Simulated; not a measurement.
This NiPt₂ structure is the end of a relaxation. The cell was found from a structure generator's guess, not taken from experiment.

The calculation used DFT PBE, scalar-relativistic, plane waves, PAW. Cutoff 420 eV, Γ-centred mesh, Gaussian smearing, collinear spin.

```
Ni Pt
1.0
     2.74785    0.00000    0.00000
    -1.37392    2.37971    0.00000
     0.00000    0.00000    6.57643
Ni Pt
1 2
Cartesian
  0.0000 0.0000 3.2882
  1.3739 0.7932 5.3671
  0.0000 1.5865 1.2094
```

The zero of energy is the elements' standard structures at the same level; no fitted shifts are applied.

Task: Find its symmetry and describe it.

Result: P-3m1 (No. 164), with Ni and Pt ordered on fcc sites. Conventional cell: a = 2.748 Å, c = 6.576 Å. Ni has 6 Pt at 2.62 Å and 6 Ni at 2.75 Å; Pt is surrounded by 3 Ni at 2.62 Å and 9 Pt at 2.75–2.89 Å.

Task: How far does it lie from the elements in energy?

Result: −0.05 eV/atom. Whether it is stable depends on the other phases of the system, which aren't compared here.

Task: Is it a metal?

Result: Yes, bands cross the Fermi level on the 18×18×8 mesh.

Task: Which magnetic moments does it keep?

Result: 0.49 μB per atom net, the space between the atoms included; by site: Ni 0.9; Pt 0.3 (×2) μB.

The last run used collinear spin, an 18×18×8 mesh (in the run's order of axes) for its 3-atom cell and Gaussian smearing of 0.10 eV. These runs have no spin–orbit coupling, which can matter for Pt. Another magnetic order may lie lower. Symmetry constrained the relaxation, so the result can be a saddle point.

Wall-clock times with 3 atoms in the input, where recorded: PBE single point, 6.9 s; PBE cell relaxation (2 runs), 26 s to 4.6 min each. They ran on one thread of Arm Neoverse V2. Launch command: `dft run input.yaml --threads 1 --pin off --max-ram 2560MiB --backend cpu --events-out ev --progress --plain --runs-dir out`. This isn't a like-for-like benchmark. The hosts were shared, so the times are rough. The program was a development build.
